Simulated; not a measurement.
Gradients around a point defect in GaN with Ge replacing Ga

Defect: Ge replacing Ga, cell charge +1, 32 atoms; a supercell of GaN (wurtzite type, P6_3mc) built from a structure deposited in the COD, with the ions relaxed around the defect (PBE).

```cif
data_Ga15GeN16
_symmetry_space_group_name_H-M 'P3m1'
_symmetry_Int_Tables_number 156
_cell_length_a 6.3600
_cell_length_b 6.3600
_cell_length_c 10.3320
_cell_angle_alpha 90.000
_cell_angle_beta 90.000
_cell_angle_gamma 120.000
loop_
_atom_site_label
_atom_site_type_symbol
_atom_site_symmetry_multiplicity
_atom_site_Wyckoff_symbol
_atom_site_fract_x
_atom_site_fract_y
_atom_site_fract_z
Ge Ge 1 a 0.0000 0.0000 0.9996
Ga2 Ga 1 a 0.0000 0.0000 0.4991
Ga3 Ga 3 d 0.9954 0.4977 0.0015
Ga4 Ga 3 d 0.0001 0.5000 0.4994
Ga9 Ga 3 d 0.1681 0.8319 0.2504
Ga10 Ga 3 d 0.1663 0.8337 0.7467
Ga15 Ga 1 c 0.6667 0.3333 0.2519
Ga16 Ga 1 c 0.6667 0.3333 0.7480
N17 N 1 a 0.0000 0.0000 0.1818
N18 N 1 a 0.0000 0.0000 0.6879
N19 N 3 d 0.9994 0.4997 0.1880
N20 N 3 d 0.0007 0.5004 0.6890
N25 N 3 d 0.1663 0.8337 0.4374
N26 N 3 d 0.1626 0.8374 0.9395
N31 N 1 c 0.6667 0.3333 0.4393
N32 N 1 c 0.6667 0.3333 0.9370
```

One atom of each set is listed.

Computed with an electronic-structure code: DFT, r2SCAN, plane waves and PAW, scalar-relativistic, 500 eV cutoff, Γ-centred 4×4×2 k-points, Fermi–Dirac smearing 0.01 eV, cell charge +1.

Conventions: |V_zz| ≥ |V_yy| ≥ |V_xx|, η = (V_xx − V_yy)/V_zz, C_Q = eQV_zz/h.

Moments used: Q(73Ge) = -196.0 mb; Q(14N) = 20.44 mb; Q(69Ga) = 171.0 mb.

The last gradient column comes from a run on the pure host: its own cell of 4 atoms at the same lattice, r2SCAN, 12×12×7 k-points, ions relaxed with PBE. Small differences can come from the two k-meshes.

(1) List the sites by distance from the defect with their parameters.

Answers

(1) The run is not spin-polarised.

```json
{"site": "Ge", "atoms alike": "1", "distance (Å)": "0.00", "V_zz (10²¹ V/m²)": "-0.72", "η": "0.00", "C_Q (MHz)": "3.42", "V_zz (η) in the pure host": "Ga 0.45 (0.00)"}
{"site": "N17", "atoms alike": "1", "distance (Å)": "1.88", "V_zz (10²¹ V/m²)": "2.79", "η": "0.00", "C_Q (MHz)": "1.38", "V_zz (η) in the pure host": "0.038 (0.00)"}
{"site": "N26", "atoms alike": "3", "distance (Å)": "1.90", "V_zz (10²¹ V/m²)": "2.77", "η": "0.20", "C_Q (MHz)": "1.37", "V_zz (η) in the pure host": "0.038 (0.00)"}
{"site": "Ga3", "atoms alike": "3", "distance (Å)": "3.18", "V_zz (10²¹ V/m²)": "-3.55", "η": "0.26", "C_Q (MHz)": "-14.7", "V_zz (η) in the pure host": "0.45 (0.00)"}
{"site": "Ga9", "atoms alike": "3", "distance (Å)": "3.18", "V_zz (10²¹ V/m²)": "3.08", "η": "0.14", "C_Q (MHz)": "12.7", "V_zz (η) in the pure host": "0.45 (0.00)"}
{"site": "Ga10", "atoms alike": "3", "distance (Å)": "3.19", "V_zz (10²¹ V/m²)": "4.45", "η": "0.01", "C_Q (MHz)": "18.4", "V_zz (η) in the pure host": "0.45 (0.00)"}
{"site": "N18", "atoms alike": "1", "distance (Å)": "3.22", "V_zz (10²¹ V/m²)": "-0.015", "η": "0.00", "C_Q (MHz)": "-0.008", "V_zz (η) in the pure host": "0.038 (0.00)"}
{"site": "N32", "atoms alike": "1", "distance (Å)": "3.73", "V_zz (10²¹ V/m²)": "-0.33", "η": "0.00", "C_Q (MHz)": "-0.165", "V_zz (η) in the pure host": "0.038 (0.00)"}
{"site": "N19", "atoms alike": "3", "distance (Å)": "3.73", "V_zz (10²¹ V/m²)": "0.25", "η": "0.51", "C_Q (MHz)": "0.125", "V_zz (η) in the pure host": "0.038 (0.00)"}
{"site": "N31", "atoms alike": "1", "distance (Å)": "5.84", "V_zz (10²¹ V/m²)": "0.20", "η": "0.00", "C_Q (MHz)": "0.101", "V_zz (η) in the pure host": "0.038 (0.00)"}
{"site": "Ga4", "atoms alike": "3", "distance (Å)": "6.06", "V_zz (10²¹ V/m²)": "1.08", "η": "0.39", "C_Q (MHz)": "4.45", "V_zz (η) in the pure host": "0.45 (0.00)"}
```

The nearest sites are listed, then the nearest (where missing) and the farthest of each element: 11 of 16 sites, with |V_zz| up to 1.64 on the others.

Against the pure host, among the host's own atoms, the gradient tensor moves most on Ga10 at 3.19 Å, by 4.00 along its most changed direction (V_zz from 0.45 to 4.45); on Ga4, the farthest listed (6.06 Å), it moves by 0.63. On Ga9 the largest value lies along another axis than in the host, so the two V_zz can't be compared directly.

The impurity has 4 N at 1.88–1.90 Å.

The defect repeats with the cell of 32 atoms, so it feels its images. Ga3, N32, N19, N31 and Ga4 lie about as near to a second image as to the first, so V_zz and η there (zeros too) aren't those beside a lone defect. The relaxation keeps the site symmetry 3m of the start, so the impurity can move only along its axis; a start off the site could end lower. A uniform background compensates the cell's charge.

Run times: of two timed runs behind this (inputs of 4 to 32 atoms), the shorter needed 41 s of wall time and the longer 2.8 min, on one thread of AMD EPYC 7R43 (Zen 3) or Arm Neoverse N1. Launch command: `dft run input.yaml --threads 1 --pin off --max-ram 3072MiB --backend cpu --events-out ev --progress --plain --runs-dir out`. The machines were shared, and the program was a development build.
